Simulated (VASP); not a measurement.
# BN: G0W0 on PBE, by vacuum

BN, sheet, 2 atoms in the cell. PBE, GW; PAW potentials B_GW, N_GW (PBE set).

| Vacuum (Å) | Quasiparticle gap on the mesh (eV) | Gap of the starting point on the mesh (eV) | Quasiparticle gap at the zone centre (eV) | Starting gap at the zone centre (eV) | Correction of the gap between the band edges on the mesh (eV) |
|---|---|---|---|---|---|
| 6 | 5.23 | 4.11 | 6.65 | 5.45 | 1.11 |
| 9 | 5.76 | 4.49 | 7.17 | 5.83 | 1.26 |
| 12 | 6.11 | 4.64 | 7.53 | 5.98 | 1.48 |
| 15 | 6.32 | 4.68 | 7.76 | 6.02 | 1.65 |

Limits: the sum over empty states is short: their number is 0.6 times that of the plane waves under the response cutoff; the gaps are those between levels on the mesh, so a band edge that lies off it isn't seen; the Coulomb term isn't truncated, so periodic images screen the sheet at any of these heights, and a lone sheet's gap is wider.

## Input of the first row

INCAR.step1:
```
SYSTEM = BN
PREC = Accurate ; ENCUT = 500
ISMEAR = 0 ; SIGMA = 0.05
LASPH = .TRUE. ; LREAL = .FALSE.
GGA = PE ; ALGO = Normal
EDIFF = 1E-8 ; NELM = 150
LWAVE = .TRUE. ; LCHARG = .FALSE.
KPAR = 4
```

INCAR.step2, as INCAR.step1 but for:
```
- ALGO = Normal
- NELM = 150
+ ALGO = Exact
+ NELM = 1
+ ISTART = 1
+ NBANDS = 32
+ LOPTICS = .TRUE.
```

INCAR.step3:
```
SYSTEM = BN
PREC = Accurate ; ENCUT = 500
ISMEAR = 0 ; SIGMA = 0.05
LASPH = .TRUE. ; LREAL = .FALSE.
GGA = PE ; ALGO = EVGW0
NBANDS = 32 ; NBANDSGW = 8
ENCUTGW = 80 ; NOMEGA = 96
PRECFOCK = Fast ; ISTART = 1
LWAVE = .FALSE. ; LCHARG = .FALSE.
NELMGW = 1 ; OMEGAMAX = 20
KPAR = 4
```

KPOINTS:
```
k-points
0
Gamma
  6 6 1
```

POSCAR:
```
BN
1.0
    2.5022435663      0.0000000000      0.0000000000
    3.7533653496      2.1670064949      0.0000000000
    0.0000000000      0.0000000000      6.0024561722
B N
1 1
Direct
    0.0000000000      0.0000000000      0.5002045973
    1.0000000000      0.6666666667      0.4997954027
```

Commands (each step's output is kept before the next begins):
```
cat potpaw_PBE.64/B_GW/POTCAR potpaw_PBE.64/N_GW/POTCAR > POTCAR
cp INCAR.step1 INCAR
mpirun -np 4 vasp_std > vasp.out
cp INCAR.step2 INCAR
mpirun -np 4 vasp_std > vasp.out
cp INCAR.step3 INCAR
mpirun -np 4 vasp_std > vasp.out
```

VASP 6.6.1 took 6.5 s on 4 cores (AMD EPYC 9R45 (Zen 5)), a shared host.
